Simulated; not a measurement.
Input and command of a calculation (plane waves; scalar-relativistic PAW potentials unless the input names others):

```yaml
crystal:
  lattice:
    - [-1.8661784314, 1.8661784314, 11.5809417081]
    - [1.8661784314, -1.8661784314, 11.5809417081]
    - [1.8661784314, 1.8661784314, -11.5809417081]
  atoms:
    - { symbol: Si, position: [0.0, 0.0, 0.0] }
    - { symbol: Si, position: [0.75, 0.25, 0.5] }
    - { symbol: Te, position: [0.4313370485, 0.4313370485, 0.0] }
    - { symbol: Te, position: [0.1813370485, 0.6813370485, 0.5] }
    - { symbol: Te, position: [0.3186629515, 0.8186629515, 0.5] }
    - { symbol: Te, position: [0.5686629515, 0.5686629515, 0.0] }
basis:
  ecutwfc: 420
kpoints:
  mp_grid: { grid: [0, 14, 14] }
hamiltonian:
  xc: pbe
scf:
  occupations: { method: gaussian, width: 0.1 }
  max_iter: 50
output:
  forces: true
  eigenvalues: true
  stress: true
```

```bash
dft run input.yaml --threads 1 --pin off --max-ram 2560MiB --backend cpu --events-out ev --progress --plain --runs-dir out
```

Q: What will the program do with this input?

A: The program refuses it, because of a mesh with a zero (kpoints.mp_grid.grid: [14, 14, 14] → [0, 14, 14]). With the sound run's settings it is accepted.

Abridged log:
```
Error: invalid value for `kpoints.mp_grid.grid`: each dimension must be in 1..=255
```